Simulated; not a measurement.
Below is a relaxed structure of TiW5C6. The cell was found from a structure generator's guess, not taken from experiment.

Method: DFT PBE, scalar-relativistic, plane waves, PAW. Cutoff 420 eV, Γ-centred mesh, Gaussian smearing, collinear spin.

```
CELL_PARAMETERS angstrom
2.93326 0.00000 0.00000
-1.46663 2.54027 0.00000
0.00000 0.00000 16.99799
ATOMIC_POSITIONS crystal
Ti 0.00000 0.00000 0.00000
W 0.00000 0.00000 0.83536
W 0.00000 0.00000 0.16464
W 0.00000 0.00000 0.33247
W 0.00000 0.00000 0.50000
W 0.00000 0.00000 0.66753
C 0.66667 0.33333 0.91436
C 0.66667 0.33333 0.08564
C 0.66667 0.33333 0.25009
C 0.66667 0.33333 0.41654
C 0.66667 0.33333 0.58346
C 0.66667 0.33333 0.74991
```

Energies over the elements count from the elements' standard structures at the same level, with no fitted energy shifts.

(1) Find its symmetry and describe it.

(2) What is its formation energy per atom?

(3) Is it a metal?

(4) Which magnetic moments does it keep?

Results:

(1) P-6m2 (No. 187), with Ti and W ordered on tungsten carbide sites. Conventional cell: a = 2.933 Å, c = 16.998 Å. Ti is surrounded by 6 C at 2.23 Å, 2 W at 2.80 Å and 6 Ti at 2.93 Å; around W on a site of symmetry 3m lie 6 C at 2.16–2.23 Å, 1 Ti at 2.80 Å and 7 W at 2.85–2.93 Å; around W on a second site of symmetry 3m lie 6 C at 2.20–2.22 Å and 8 W at 2.85–2.93 Å; C on its first site is surrounded by 3 W at 2.16 Å and 3 Ti at 2.23 Å; 3 more sites not described.

(2) −0.15 eV/atom. Whether it is stable depends on the other phases of the system, which aren't compared here.

(3) Yes, bands cross the Fermi level on the 12×12×4 mesh.

(4) 0.05 μB per atom net, the space between the atoms included; by site: Ti 0.3 μB.

The last run used collinear spin, a 12×12×4 mesh (in the run's order of axes) for its 12-atom cell and Gaussian smearing of 0.10 eV. Spin–orbit coupling, which can matter for W, is left out. The reference form of C is held partly by dispersion forces, which this level lacks. Another magnetic order may lie lower. A structure relaxed within its symmetry needn't be a true minimum.

Wall times with 12 atoms in the input, where recorded: PBE single point (2 runs), 7 to 24 s each; PBE cell relaxation (2 runs), 60 s to 14 min each. They ran on one thread of Arm Neoverse V2. Launch command: `dft run input.yaml --threads 1 --pin off --max-ram 2560MiB --backend cpu --events-out ev --progress --plain --runs-dir out`. This isn't a like-for-like benchmark. The hosts were shared, so the times are rough. The program was a development build.
